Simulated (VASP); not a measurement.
# HfTe2 in VASP: notebook, part 2 of 2

VASP 6.6.1.

### 3 Single point, PBE, collinear spin, zero start

Contents of INCAR:

```
PREC = Accurate
ENCUT = 520
EDIFF = 1E-6
ISMEAR = -1
SIGMA = 0.02
LREAL = F
LASPH = T
NELM = 150
ALGO = Normal
ISIF = 2
LWAVE = F
LCHARG = F
ISPIN = 2
MAGMOM = 0 0 0
LORBIT = 11
LMAXMIX = 4
LDIPOL = T
IDIPOL = 3
DIPOL = 0.5 0.5 0.287
GGA = PE
NBANDS = 22
```

Contents of KPOINTS:

```
Automatic mesh
0
Gamma
  6 6 1
```

Contents of POSCAR:

```
HfTe2
1.0
    4.0291920155      0.0000000000      0.0000000000
   -2.0145960078      3.4893826421      0.0000000000
    0.0000000000      0.0000000000     31.3519144792
Hf Te
1 2
Direct
    0.0000000000      0.0000000000      0.2870638093
    0.3333333333      0.6666666667      0.3420470742
    0.6666666667      0.3333333333      0.2320805445
```

Potentials or basis: VASP PAW PBE potentials, release 64 (Hf_pv, Te).

On the command line:

```bash
> cat potpaw_PBE.64/Hf_pv/POTCAR potpaw_PBE.64/Te/POTCAR > POTCAR
> mpirun -np 1 vasp_std > vasp.out
```

OUTCAR:

```text
PREC = Accurate
   ENCUT = 520
   EDIFF = 1E-6
   ISMEAR = -1
   LREAL = F
   LASPH = T
   NELM = 150
   ISIF = 2
   ISPIN = 2
   LORBIT = 11
   GGA = PE

 ion  position               nearest neighbor table
   1  0.000  0.000  0.287-   3 2.90   3 2.90   3 2.90   2 2.90   2 2.90   2 2.90
   2  0.333  0.667  0.342-   1 2.90   1 2.90   1 2.90
   3  0.667  0.333  0.232-   1 2.90   1 2.90   1 2.90

  LATTYP: Found a hexagonal cell.
 ALAT       =     4.0291920155
 C/A-ratio  =     7.7811914544

  Lattice vectors:

 A1 = (   4.0291920155,   0.0000000000,   0.0000000000)
 A2 = (  -2.0145960078,   3.4893826421,   0.0000000000)
 A3 = (   0.0000000000,   0.0000000000,  31.3519144792)

Analysis of symmetry for initial positions (statically):
=====================================================================
 Subroutine PRICEL returns:
 Original cell was already a primitive cell.

 Routine SETGRP: Setting up the symmetry group for a
 hexagonal supercell.

 Subroutine GETGRP returns: Found 12 space group operations
 (whereof  6 operations were pure point group operations)
 out of a pool of 24 trial point group operations.

The static configuration has the point symmetry C_3v.
 The point group associated with its full space group is D_3d.

Analysis of symmetry for dynamics (positions and initial velocities):
=====================================================================
 Subroutine PRICEL returns:
 Original cell was already a primitive cell.

 Routine SETGRP: Setting up the symmetry group for a
 hexagonal supercell.

 Subroutine GETGRP returns: Found 12 space group operations
 (whereof  6 operations were pure point group operations)
 out of a pool of 24 trial point group operations.

The dynamic configuration has the point symmetry C_3v.
 The point group associated with its full space group is D_3d.

Analysis of structural, dynamic, and magnetic symmetry:
=====================================================================
 Subroutine PRICEL returns:
[... 150 lines left out ...]

 val. band max:       -2.6149065506   @ k =   0.5000   0.0000   0.0000
 cond. band min:      -2.5297560385   @ k =   0.0000   0.0000   0.0000
 fundamental gap:      0.0851505121
 Fermi energy:        -2.6030556240

 spin component 1

 k-point     1 :       0.0000    0.0000    0.0000
  band No.  band energies     occupation
      1     -34.3825      1.00000
      2     -34.3825      1.00000
      3     -34.3795      1.00000
      4     -14.5996      1.00000
      5     -13.5522      1.00000
      6      -7.0364      1.00000
[... 164 lines left out ...]
     21       5.3828      0.00000
     22       5.3911      0.00000
 Fermi energy:        -2.6030556240

 spin component 2

 k-point     1 :       0.0000    0.0000    0.0000
  band No.  band energies     occupation
      1     -34.3825      1.00000
      2     -34.3825      1.00000
      3     -34.3795      1.00000
      4     -14.5996      1.00000
      5     -13.5522      1.00000
      6      -7.0364      1.00000
[... 164 lines left out ...]
     21       5.3810      0.00000
     22       5.3910      0.00000

------------------------ aborting loop because EDIFF is reached ----------------------------------------

 vacuum level on the upper side and lower side of the slab       (xc-potential included)         0.001         0.001

  FORCE on cell =-STRESS in cart. coord.  units (eV):
  Direction    XX          YY          ZZ          XY          YZ          ZX
  --------------------------------------------------------------------------------------
  -------------------------------------------------------------------------------------
  Total       -0.4929671     -0.4929671      0.7663750      0.0000000     -0.0000000     -0.0000000
  in kB       -1.7918346     -1.7918346      2.7856163      0.0000000     -0.0000000     -0.0000000
  external PRESSURE =      -0.2660177 kB  Pullay stress =       0.0000000 kB

 VOLUME and BASIS-vectors are now :
 -----------------------------------------------------------------------------
  energy-cutoff  :      520.00
  volume of cell :      440.79
      direct lattice vectors                 reciprocal lattice vectors
     4.029192015  0.000000000  0.000000000     0.248188718  0.143291823  0.000000000
    -2.014596008  3.489382642  0.000000000     0.000000000  0.286583646  0.000000000
     0.000000000  0.000000000 31.351914479     0.000000000  0.000000000  0.031895979

 POSITION                                       TOTAL-FORCE (eV/Angst)
 -----------------------------------------------------------------------------------
      0.00000      0.00000      9.00000         0.000000      0.000000     -0.000000
     -0.00000      2.32626     10.72383        -0.000000      0.000000      0.223812
      2.01460      1.16313      7.27617         0.000000     -0.000000     -0.223812
 -----------------------------------------------------------------------------------
    total drift:                                0.000000     -0.000000      0.000003

  FREE ENERGIE OF THE ION-ELECTRON SYSTEM (eV)
  ---------------------------------------------------
  free  energy   TOTEN  =       -18.6300172781 eV

  energy  without entropy=      -18.6274498531  energy(sigma->0) =      -18.62873357

 vacuum level on the upper side and lower side of the slab         2.114         2.114

 total charge

# of ion       s       p       d       tot
------------------------------------------
    1        0.303   6.396   1.418   8.117
    2        1.370   2.053   0.029   3.452
    3        1.370   2.053   0.029   3.452
--------------------------------------------------
tot          3.042  10.502   1.475  15.020

 magnetization (x)

# of ion       s       p       d       tot
------------------------------------------
    1       -0.000  -0.000  -0.000  -0.000
    2       -0.000   0.000  -0.000  -0.000
    3       -0.000   0.000  -0.000  -0.000
--------------------------------------------------
tot         -0.000   0.000  -0.000  -0.000
```

OSZICAR:

```text
N       E                     dE             d eps       ncg     rms          rms(c)
DAV:   1     0.905601867961E+02    0.90560E+02   -0.83252E+03   728   0.676E+02
[... 17 lines left out ...]
DAV:  19    -0.186299976568E+02   -0.16822E-04   -0.15527E-07   628   0.115E-03    0.228E-03
DAV:  20    -0.186300067390E+02   -0.90822E-05   -0.90982E-08   658   0.688E-04    0.433E-04
DAV:  21    -0.186300104666E+02   -0.37275E-05   -0.12573E-07   652   0.592E-04    0.421E-04
DAV:  22    -0.186300142284E+02   -0.37619E-05   -0.89291E-08   658   0.562E-04    0.303E-04
DAV:  23    -0.186300154809E+02   -0.12525E-05   -0.14908E-08   660   0.248E-04    0.414E-04
DAV:  24    -0.186300168020E+02   -0.13211E-05   -0.16727E-08   580   0.240E-04    0.290E-04
DAV:  25    -0.186300172781E+02   -0.47610E-06   -0.35110E-09   592   0.127E-04
   1 F= -.18630017E+02 E0= -.18628734E+02  d E =-.256743E-02  mag=    -0.0000
```

stdout:

```text
POSCAR found type information on POSCAR HfTe
 POSCAR found :  2 types and       3 ions
 scaLAPACK will be used
 LDA part: xc-table for (Slater+PW92), standard interpolation
 POSCAR, INCAR and KPOINTS ok, starting setup
 FFT: planning ... GRIDC
 FFT: planning ... GRID_SOFT
 FFT: planning ... GRID
 WAVECAR not read
 entering main loop
```

It took 9.1 min on 1 thread of Intel Xeon Platinum 8375C at 2.90GHz (Ice Lake), shared host; peak memory 0.7 GiB.

What came out:

| Property | Result |
| --- | --- |
| Free energy | -18.6300 eV |
| Largest force | 0.224 eV/Å |
| Band gap on the k mesh | none (metal or under the smearing width) |
| Net moment | 0.00 μB per cell |
| Valence electrons inside the program's atomic spheres | Hf 8.12; Te 3.45 |

Forces on the atoms (eV/Å):
```
Hf   0.000  0.000  0.000
Te   0.000  0.000  0.224
Te   0.000  0.000 -0.224
```
